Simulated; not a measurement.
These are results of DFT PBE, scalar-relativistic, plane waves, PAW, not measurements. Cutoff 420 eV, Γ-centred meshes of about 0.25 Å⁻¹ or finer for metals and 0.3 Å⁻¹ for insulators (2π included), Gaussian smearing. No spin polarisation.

Temperature and zero-point effects are left out.

Compare these two cells of Hf4N, each relaxed at this level.

A.

```xyz
5
Lattice="-2.2472 2.2472 4.5968 2.2472 -2.2472 4.5968 2.2472 2.2472 -4.5968" Properties=species:S:1:pos:R:3 pbc="T T T"
Hf    0.0000    2.2472    0.0000
Hf    2.2472    0.0000    0.0000
Hf    0.0000    0.0000    2.2183
Hf    0.0000    0.0000    6.9753
N     0.0000    0.0000    0.0000
```

B.

```xyz
5
Lattice="3.2150 0.0000 0.0000 -1.6075 2.7843 0.0000 0.0000 0.0000 10.2897" Properties=species:S:1:pos:R:3 pbc="T T T"
Hf    1.6075    0.9281    8.9910
Hf    0.0000    1.8562    1.2988
Hf    1.6075    0.9281    3.8794
Hf    0.0000    1.8562    6.4103
N     0.0000    0.0000    0.0000
```

Task: Which would you expect to be lower, and how large is the difference?

Result: A is lower, by 17 meV/atom. A has space group I4/mmm (No. 139), 18.6 Å³/atom and no gap on its mesh; B has space group P-3m1 (No. 164), 18.4 Å³/atom and no gap. Counting Hf atoms around N (those within 1.25 times the shortest such distance or 1.15 times the sum of covalent radii, 1.27 where that leaves under three), A and B both have N 6. Both come from trial cells of a structure search, whose lowest cell (Cmce, 18.7 Å³/atom) lies 37 meV/atom below the lower of the two.

For metals, differences of a few meV/atom aren't resolved. These runs have no spin–orbit coupling, which can matter for Hf. A magnetic state wasn't ruled out in cells without spin, among them I4/mmm, P-3m1. With atoms moved at random, A came back. B had no clear such test and can be a saddle point. Some structure types and database cells were kept out of the candidates from the start, so a known form may be missing.

Timing: 3 of the runs behind this (PBE cell relaxation; inputs of 5 to 10 atoms) took 28 s to 2.1 min of wall time each, on one thread of AMD EPYC 9R45 (Zen 5). Launch command: `dft run input.yaml --threads 1 --pin off --max-ram 2560MiB --backend cpu --events-out ev --progress --plain --runs-dir out`. The hosts were shared with other jobs. The program was a development build.
